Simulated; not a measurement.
**Strain and the gap of BP (wurtzite)**

BP in the wurtzite structure, relaxed with r2SCAN in a plane-wave code. The symmetry is P6_3mc (No. 186, hexagonal); a = 3.191 Å, c = 5.295 Å in the conventional setting, 11.67 Å³ an atom. B is surrounded by 4 P at 1.96–1.98 Å; P is surrounded by 4 B at 1.96–1.98 Å.

The axes x, y and z are those of this cell:
```xyz
4
Lattice="3.1908 0.0000 0.0000 -1.5954 2.7633 0.0000 0.0000 0.0000 5.2954" Properties=species:S:1:pos:R:3 pbc="T T T"
B     0.0000    1.8422    0.0023
B     1.5954    0.9211    2.6500
P     0.0000    1.8422    1.9835
P     1.5954    0.9211    4.6312
```

Unstrained: PBE gives an indirect gap of 1.038 eV, from Γ to K; the least direct gap is 2.745 eV at Γ. The r2SCAN gap is indirect, 1.192 eV (Γ to K), below the direct gap of 2.902 eV at Γ. The HSE06 gap is indirect, 1.701 eV (Γ to K), below the direct gap of 3.625 eV at Γ. Meshes: PBE 12×12×6, r2SCAN 12×12×6, HSE06 6×6×4. Strains are changes of length per length. After each strain the atoms were relaxed again with r2SCAN within the symmetry that the strain leaves, so tilts or polar shifts that break it weren't tested; points keep the names that they have in the unstrained zone. These are computed values for a spin-unpolarised cell that may be hypothetical; none is a measurement.

Changes of the least gap in eV (an overlap counts as a negative gap):

| strain | volume change (%) | space group | PBE | r2SCAN | HSE06 | energy rise, r2SCAN (meV/atom) |
| --- | --- | --- | --- | --- | --- | --- |
| epitaxial -0.5 % in the xy plane, free normal strain +0.04 % | -1.0 | P6_3mc | -0.067 | -0.067 | -0.069 | 0.9 |
| epitaxial -1.5 % in the xy plane, free normal strain +0.14 % | -2.8 | P6_3mc | -0.212 | -0.213 | -0.219 | 8.2 |
| uniaxial +2.0 % along z | +2.0 | P6_3mc | +0.024 | +0.024 | +0.030 | 6.6 |
| uniaxial +2.0 % along x | +2.0 | Cmc2_1 | -0.177 | -0.173 | -0.137 | 6.0 |

Epitaxial -0.5 % in the xy plane, free normal strain +0.04 %. HSE06: the gap goes from 1.701 to 1.632 eV (-0.069 eV); with r2SCAN the top three valence levels at Γ, grouped 2+1 from the top over 468 meV, become 2+1 over 516 meV. Stress change with r2SCAN, compression positive: xx +2.47, yy +2.47, zz -0.01 GPa.

Epitaxial -1.5 % in the xy plane, free normal strain +0.14 %. HSE06: the gap goes from 1.701 to 1.482 eV (-0.219 eV); with r2SCAN the top three valence levels at Γ, grouped 2+1 from the top over 468 meV, become 2+1 over 633 meV. Stress change with r2SCAN, compression positive: xx +7.72, yy +7.72, zz -0.02 GPa.

Uniaxial +2.0 % along z, other directions held. HSE06: the gap goes from 1.701 to 1.731 eV (+0.030 eV); with r2SCAN the top three valence levels at Γ, grouped 2+1 from the top over 468 meV, become 2+1 over 565 meV. Stress change with r2SCAN, compression positive: xx -0.36, yy -0.36, zz -8.94 GPa.

Uniaxial +2.0 % along x, other directions held. HSE06: the gap goes from 1.701 to 1.564 eV (-0.137 eV); the edges move from Γ → K to Γ → M [(0, 1/2, 0)]; the M points, equivalent before, split by 350 meV, and the conduction bottom lies at those like (0, 1/2, 0); with r2SCAN the top three valence levels at Γ, grouped 2+1 from the top over 468 meV, become 1+1+1 over 472 meV. Stress change with r2SCAN, compression positive: xx -8.05, yy -1.08, zz -0.39 GPa.

The meshes of the hybrids are coarse, so their gaps aren't converged to the digits shown.

The splittings at Γ are without spin-orbit coupling, which regroups them where it is of like size or larger.

Wall-clock times with 4 atoms in the input: PBE single point (5 runs), 1.9 to 4.6 s each; r2SCAN single point (5 runs), 3.3 to 8.1 s each; HSE06 single point (5 runs), 23 to 42 s each. They ran on 4 threads of Intel Xeon at 2.7 GHz. Launch command: `dft run input.yaml --threads 4 --pin off --max-ram 4608MiB --backend cpu --events-out ev --progress --plain --runs-dir out`. Each time covers all that its run computed. The hosts were shared with other jobs. The program was a development build.
